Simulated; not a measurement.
Theory: DFT PBE, scalar-relativistic, plane waves, PAW, and for the lanthanide a 4f-in-core norm-conserving potential. All cells share a 690 eV cutoff and Γ-centred k meshes spaced at most about 0.3 Å⁻¹ (about 0.25 or finer for metals, 2π included). No spin polarisation.

Each guess is relaxed in cell and atoms at zero pressure, on a coarse mesh first where it starts far from rest and then on a converged one. The steps can't lower the symmetry of the start, but it can rise. Energies are static (0 K, no zero-point motion).

Two unrelaxed guesses for HoAl3Br:

A.

```
Ho Al Br
1.0
     4.60044    0.00000    0.00000
     0.00000    4.60044    0.00000
     0.00000    0.00000    4.60044
Ho Al Br
1 3 1
Direct
  0.50000 0.50000 0.50000
  0.50000 0.00000 0.00000
  0.00000 0.50000 0.00000
  0.00000 0.00000 0.50000
  0.00000 0.00000 0.00000
```

B.

```
Ho Al Br
1.0
     4.41308    0.00000    0.00000
     0.00000    4.41308    0.00000
     0.00000    0.00000    4.52011
Ho Al Br
1 3 1
Direct
  0.00000 0.00000 0.01492
  0.50000 0.00000 0.97414
  0.00000 0.50000 0.97414
  0.00000 0.00000 0.47165
  0.50000 0.50000 0.49995
```

Question: Do they relax into the same structure? If not, which is lower?

Answer: No. B ends lower, by 0.80 eV/atom. A: Pm-3m at 19.5 Å³/atom → Pm-3m (antiperovskite type) at 26.2 Å³/atom; B: P4mm at 17.6 Å³/atom → P4mm at 23.3 Å³/atom. Counting Al or Ho atoms around Br (for each partner element, those within 1.25 times its shortest distance or 1.15 times the sum of covalent radii, where it is the nearest in units of that sum or under 1.3), the end of A has Br 6 and the end of B has Br 4. End of A. Conventional cell: a = 5.077 Å. Around Ho lie 12 Al at 3.59 Å; Al is surrounded by 2 Br at 2.54 Å, 4 Ho at 3.59 Å and 8 Al at 3.59 Å; Br has 6 Al at 2.54 Å. End of B. Conventional cell: a = 3.884 Å, c = 7.719 Å. Around Ho lie 4 Br at 2.94 Å, 5 Al at 3.14–3.28 Å and 4 Ho at 3.88 Å; Al on a site of symmetry 2mm is surrounded by 6 Al at 2.75–2.77 Å and 2 Ho at 3.14 Å; Br is surrounded by 4 Ho at 2.94 Å; 1 more site not described.

Ends held by symmetry can be saddle points.

The lanthanide is trivalent by construction, without f bands, f moments or other valences.
